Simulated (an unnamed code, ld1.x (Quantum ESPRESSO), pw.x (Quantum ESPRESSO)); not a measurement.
**S (Z = 16): does the PAW potential hold in the solid?**

sulfur, PAW, made with ld1.x (Quantum ESPRESSO) 7.5 (LDA (PW92), scalar-relativistic). Core [Ne], reference 3s1.5 3p4.5. Waves: 3s (bound): rcut 0.95, rcutus 1.30 bohr; 3s channel at 0.5 Ry: rcut 0.95, rcutus 1.30 bohr; 3p (bound): rcut 0.85, rcutus 1.15 bohr; 3p channel at 0.05 Ry: rcut 0.85, rcutus 1.15 bohr; 3d channel at 0.1 Ry: rcut 0.90, rcutus 1.05 bohr; 3d channel at 1.6 Ry: rcut 0.90, rcutus 1.05 bohr. Local part: all-electron potential smoothed inside 1.20 bohr (lloc = -1). Core correction: Bessel-smoothed model core, default radius (core density twice the valence density). Augmentation charge: BESSEL, radius 0.65 bohr.

Atomic tests: cutoffs needed: 45 Ry and 50 Ry (the cutoffs (Ry, on a coarse ladder) from which the occupation-weighted sum of valence levels, in a spherical-Bessel basis at the reference potential, stays within 10 and 1 mRy of its value at 400 Ry); ghost test: ghost state, extra bound levels that the all-electron valence spectrum of the same l lacks: p at -58.6 eV; a true bound ghost makes a file unfit for plane-wave use (spherical-Bessel basis up to 400 Ry, 20 bohr box); configuration tests: test run stopped at test 3 of 9 (negative rho).

Crystal test: fcc S in pw.x 7.5, no spin, 14³ k-points, Fermi–Dirac smearing 0.01 Ry, cutoffs 60/640 Ry. The reference is all-electron LAPW (unnamed code) with the same functional, mesh and smearing; V0 and B0 come from Birch–Murnaghan fits to the pressures at five volumes. Errors are pseudo minus all-electron; Δ is the rms difference of the E(V) curves that follow from these fits, minima aligned, over ±6 % about the mean V0. Mesh and smearing are coarse, so the numbers serve the comparison and aren't converged zero-temperature values; the lattice is a test structure that the element need not adopt.

```
V (Å³/atom)  P all-electron (GPa)  P pseudo (GPa)
     14.043                  5.27         -699.11
     14.412                  2.28         -686.13
     14.782                 -0.33         -671.44
     15.152                 -2.61         -654.71
     15.521                 -4.61         -638.77
```

All-electron: a0 = 3.891 Å (V0 = 14.73 Å³/atom), B0 = 99.0 GPa.

Pseudopotential: converged, but broken (pressure over 100 GPa off). The pressure does not cross zero within the volumes sampled, so no fit is given. The pseudo pressure rises with volume over the whole range, a mechanical instability. Note: ghost state, extra bound levels that the all-electron valence spectrum of the same l lacks: p at -58.6 eV. A true bound ghost makes a file unfit for plane-wave use. Atomic configuration tests: test run stopped at test 3 of 9 (negative rho). A pressure error of this size marks a broken potential; the numbers have no physical meaning.

Problem. At the middle volume, how do free energy and pressure move when the wave cutoff is lowered (ecutrho held at 640 Ry)?

Solution.

```
cutoff (Ry)  shift of F (meV/atom)  shift of P (GPa)
         27               +75573.0           +671.44
         36               +75511.9           +665.32
         48               +33873.7           -834.77
```

Input at the middle volume:

```
&control
  calculation='scf', prefix='x', pseudo_dir='./', outdir='./tmp', tstress=.true., disk_io='none'
/
&system
  ibrav=0, nat=1, ntyp=1, ecutwfc=60, ecutrho=640, nbnd=10,
  occupations='smearing', smearing='fd', degauss=0.01
/
&electrons
  conv_thr=1e-09, mixing_beta=0.4, electron_maxstep=70
/
ATOMIC_SPECIES
S 1.0 S.UPF
CELL_PARAMETERS angstrom
  0.00000000 1.94790483 1.94790483
  1.94790483 0.00000000 1.94790483
  1.94790483 1.94790483 0.00000000
ATOMIC_POSITIONS crystal
S 0.0000 0.0000 0.0000
K_POINTS automatic
14 14 14 0 0 0
```

```bash
pw.x < S.scf.in > S.scf.out
```

Lines of the output:

```
Message from routine setup:
     using ibrav=0 with symmetry is DISCOURAGED, use correct ibrav instead
     lattice parameter (alat)  =       5.2057  a.u.
     unit-cell volume          =      99.7539 (a.u.)^3
     number of electrons       =         6.00
     number of Kohn-Sham states=           10
     kinetic-energy cutoff     =      60.0000  Ry
     charge density cutoff     =     640.0000  Ry
     scf convergence threshold =      1.0E-09
     Exchange-correlation= SLA  PW   NOGX NOGC
     number of k points=   104  Fermi-Dirac smearing, width (Ry)=  0.0100
     iteration #  1     ecut=    60.00 Ry     beta= 0.40
     total energy              =     -64.48264627 Ry
     estimated scf accuracy    <      41.07530047 Ry
     iteration #  2     ecut=    60.00 Ry     beta= 0.40
     total energy              =     -67.71390654 Ry
     estimated scf accuracy    <       6.53953436 Ry
     iteration #  3     ecut=    60.00 Ry     beta= 0.40
     total energy              =     -68.68776472 Ry
     estimated scf accuracy    <       8.24022096 Ry
     iteration #  4     ecut=    60.00 Ry     beta= 0.40
     total energy              =     -69.57759264 Ry
     estimated scf accuracy    <       0.04122273 Ry
     iteration #  5     ecut=    60.00 Ry     beta= 0.40
     total energy              =     -67.05207783 Ry
     estimated scf accuracy    <      19.11460492 Ry
     iteration #  6     ecut=    60.00 Ry     beta= 0.40
     total energy              =     -69.07519085 Ry
     estimated scf accuracy    <       1.38763669 Ry
     iteration #  7     ecut=    60.00 Ry     beta= 0.40
     total energy              =     -69.26961093 Ry
     estimated scf accuracy    <       0.57425118 Ry
     iteration #  8     ecut=    60.00 Ry     beta= 0.40
     total energy              =     -69.30457895 Ry
     estimated scf accuracy    <       0.00421411 Ry
     [... 5 iterations left out ...]
     iteration # 14     ecut=    60.00 Ry     beta= 0.40
     total energy              =     -69.30291296 Ry
     estimated scf accuracy    <       0.00022323 Ry
     iteration # 15     ecut=    60.00 Ry     beta= 0.40
     total energy              =     -69.30292794 Ry
     estimated scf accuracy    <       0.00006384 Ry
     iteration # 16     ecut=    60.00 Ry     beta= 0.40
     total energy              =     -69.30292663 Ry
     estimated scf accuracy    <       0.00002023 Ry
     iteration # 17     ecut=    60.00 Ry     beta= 0.40
     total energy              =     -69.30292715 Ry
     estimated scf accuracy    <       0.00000176 Ry
     iteration # 18     ecut=    60.00 Ry     beta= 0.40
     total energy              =     -69.30292721 Ry
     estimated scf accuracy    <       0.00000015 Ry
     iteration # 19     ecut=    60.00 Ry     beta= 0.40
     total energy              =     -69.30292721 Ry
     estimated scf accuracy    <       0.00000006 Ry
     iteration # 20     ecut=    60.00 Ry     beta= 0.40
     total energy              =     -69.30292721 Ry
     estimated scf accuracy    <          8.5E-09 Ry
     iteration # 21     ecut=    60.00 Ry     beta= 0.40
     the Fermi energy is     6.7156 ev
!    total energy              =     -69.30292721 Ry
     estimated scf accuracy    <          1.4E-10 Ry
     smearing contrib. (-TS)   =      -0.02310317 Ry
     convergence has been achieved in  21 iterations
          total   stress  (Ry/bohr**3)                   (kbar)     P=    -6714.43
     Message from routine punch:
     Nothing written, as per user request (disk_io='none')
```

The run at the middle volume (104 k-points, 21 iterations) took about 20 s on one core of a shared host (Neoverse-V2, 48 threads, 185 GiB, load 27).
